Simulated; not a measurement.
**Ta5Si3 at a changed volume — field gradients at the nuclei**

The cell is a COD entry, relaxed with PBE at fixed cell and then changed (volume scaled by 0.96, ions relaxed).

```xyz
16
Lattice="-3.2145 3.2145 5.8563 3.2145 -3.2145 5.8563 3.2145 3.2145 -5.8563" Properties=species:S:1:pos:R:3 pbc="T T T"
Ta    1.0579    4.2724    1.7639
Ta    2.1565    1.0579    1.7639
Ta    2.1565   -1.0579    7.6202
Ta    1.0579    2.1565    7.6202
Ta    1.0579    2.1565    4.0923
Ta    2.1565   -1.0579    4.0923
Ta    2.1565    1.0579   -1.7639
Ta    1.0579    4.2724   -1.7639
Ta    0.0000    0.0000    0.0000
Ta    0.0000    0.0000    5.8563
Si    0.0000    0.0000    2.9281
Si    0.0000    0.0000    8.7844
Si   -0.8359    2.3785    5.8563
Si    0.8359    2.3785    0.0000
Si    4.0504    0.8359    0.0000
Si    2.3785    0.8359    5.8563
```

Atoms are numbered from 1 in the order listed; like atoms form one site, named after its first atom.

The numbers come from a DFT calculation (PBE, plane waves and PAW, scalar-relativistic, 420 eV cutoff, Γ-centred 8×8×8 k-points, Fermi–Dirac smearing 0.05 eV).

C_Q = eQV_zz/h, which is 24.18 MHz for Q = 1 b and V_zz = 10²¹ V/m²; η = (V_xx − V_yy)/V_zz. Directions are in the Cartesian axes of the cell vectors above, for the atom listed; none is given where the gradient is under 0.02 or η is above 0.95.

Q: Give the quadrupolar parameters of the distinct sites.

A: 

```tsv
site	first atom	first shell	V_zz (10²¹ V/m²)	η	direction of V_zz (x, y, z)
Ta1	1	5 Si at 2.57–2.67 Å, 6 Ta at 2.80–3.15 Å; also 5 Ta at 3.40–3.53 Å	-9.16	0.79	0.35 0.35 0.87
Ta9	9	6 Si at 2.52–2.93 Å, 8 Ta at 2.98 Å	13.05	0.00	0.00 0.00 1.00
Si11	11	10 Ta at 2.67–2.93 Å	1.97	0.00	0.00 0.00 1.00
Si13	13	1 Si at 2.36 Å, 8 Ta at 2.52–2.60 Å	2.32	0.70	0.71 0.71 0.00
```

An axis of threefold or higher order runs through Ta9 and Si11, so V_zz lies along it and η is zero. At Si13 V_zz points along its shortest bond, to Si (within 1°).

With no gap above 0.1 eV, as in a metal, the gradients converge slowly in k; expect changes of a tenth or more on a denser mesh. Without spin–orbit coupling the gradients at and beside Ta can be off by some per cent, at some sites by more. With these PAW files V_zz is typically within 2 to 3 % of all-electron values, but misses above 10 % occur on Ta. At this changed cell the PBE pressure is 14 GPa.

Time and hardware: the run behind this (16 atoms in its input) needed 47 s on 4 threads of Intel Xeon Platinum 8488C (Sapphire Rapids), with a peak memory of 1.7 GiB. Launch command: `dft run input.yaml --threads 4 --pin off --max-ram 8192MiB --backend cpu --events-out ev --progress --plain --runs-dir out`. The host was shared with other jobs. The program was a development build.
